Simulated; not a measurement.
## How far is this Ga3As2P from the hull?

Computed with an electronic-structure code, DFT PBE, scalar-relativistic, plane waves, PAW. All cells share a 420 eV cutoff and Γ-centred k meshes spaced at most about 0.3 Å⁻¹ (2π included). No spin polarisation.

Formation energies are uncorrected and refer to the elements' standard structures at the same level. The references include black phosphorus.

Temperature and zero-point effects are left out. The reference forms of As and P are held partly by dispersion forces, which this level lacks.

The competitors are the elements and 5 reference phases of this chemical system (from databases or known types: AsP, Ga2AsP, Ga3As, GaAs, GaP), relaxed at the same level; other known phases may be missing.

The candidate was reached from: P and As ordered on zinc blende sites.

```
Ga P As
1.0
     4.00495    0.00000    0.00000
    -2.00247    3.46838    0.00000
     0.00000    0.00000    9.81517
Ga P As
3 1 2
Direct
  0.00000 0.00000 0.99342
  0.33333 0.66667 0.67337
  0.66667 0.33333 0.33351
  0.33333 0.66667 0.91666
  0.66667 0.33333 0.58627
  0.00000 0.00000 0.24676
```

The lowest competing mixture at this composition:

| phase | space group | source | share of atoms | ΔE_f (eV/atom) |
| --- | --- | --- | --- | --- |
| GaAs | F-43m (No. 216) | COD | 0.6667 | -0.352 |
| GaP | F-43m (No. 216) | Materials Project | 0.3333 | -0.432 |

Question: What are the hull's energy here, the candidate's formation energy and its margin?

Answer: The hull lies at -0.379 eV/atom, the weighted sum of the last column. The candidate has -0.370 eV/atom, which is 9 meV/atom above it. The candidate matches no cell in the subsets of the Crystallography Open Database and the Materials Project at hand. That margin is within the range where metastable phases are often made. Whether it is a true minimum wasn't tested by phonons.
